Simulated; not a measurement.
Level of theory: DFT PBE, scalar-relativistic, plane waves, PAW. All cells share a 420 eV cutoff and Γ-centred k meshes spaced at most about 0.3 Å⁻¹ (about 0.25 or finer for metals, 2π included). No spin polarisation.

These are static total energies at zero pressure.

Two relaxed structures of Ca3TlRh:

A.

```
Ca Tl Rh
1.0
     7.85445    0.00000    0.00000
    -3.92723    6.80215    0.00000
     0.00000    0.00000    5.66849
Ca Tl Rh
6 2 2
Cartesian
  3.9272 4.3967 4.2514
  2.0832 1.2027 4.2514
  5.7713 1.2027 4.2514
  0.0000 2.4055 1.4171
  1.8440 5.5994 1.4171
  -1.8440 5.5994 1.4171
  3.9272 2.2674 1.4171
  0.0000 4.5348 4.2514
  0.0000 0.0000 0.0000
  0.0000 0.0000 2.8342
```

B.

```
Ca Tl Rh
1.0
     4.43477    0.00000    0.00000
    -1.67603    5.67817    0.00000
    -2.12594   -1.96190    5.84670
Ca Tl Rh
3 1 1
Direct
  0.29738 0.92839 0.19489
  0.70262 0.07161 0.80511
  0.00000 0.50000 0.50000
  0.50000 0.50000 0.00000
  0.00000 0.00000 0.50000
```

Question: Which would you expect to be lower, and how large is the difference?

Answer: A is lower, by 75 meV/atom. A has space group P6_3/mmc (No. 194), 30.3 Å³/atom and no gap on its mesh; B has space group P-1 (No. 2), 29.4 Å³/atom and no gap. Counting all near atoms (those within 1.25 times the shortest distance at each site; a plus sign parts nearer from farther groups; a slash parts the counts of unlike sites), A has Ca 2, Tl 6+6, Rh 8 and B has Ca 4/2+4, Tl 10, Rh 6. Both come from invented guesses. The lowest form computed isn't among them: it has space group P6_3/m (No. 176), 29.7 Å³/atom and lies 33 meV/atom below the best shown.

These runs have no spin–orbit coupling, which can matter for Tl. Cells relaxed within their symmetry can be saddle points. Some types were kept out of the candidates beforehand, so the set may lack a known form.
